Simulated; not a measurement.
**Structure optimisation: manganese, bcc**

The calculation used DFT, PBEsol, plane waves (420 eV) with PAW, scalar-relativistic. (PAW data from PBE, frozen cores regenerated.)

k-point mesh 15×15×15, Fermi-Dirac smearing 0.1 eV, no spin polarisation. Cell and atoms relax.

Starting structure:

```
CELL_PARAMETERS angstrom
-1.43214 1.43214 1.43214
1.43214 -1.43214 1.43214
1.43214 1.43214 -1.43214
ATOMIC_POSITIONS crystal
Mn 0.00000 0.00000 0.00000
```

What cell does the relaxation end in?

Im-3m with a = 2.751 Å; 10.41 Å³ per atom against 11.75 at the start (-11.4 %).

How much energy does the relaxation gain?

131.2 meV per atom.

Spin polarisation is off here; a magnetic state may lie lower.

Time and hardware: the PBEsol relaxation behind this took 4 s on 2 threads of Intel Xeon Platinum 8259CL (Skylake/Cascade Lake). The host was shared with other jobs. The program was a development build.
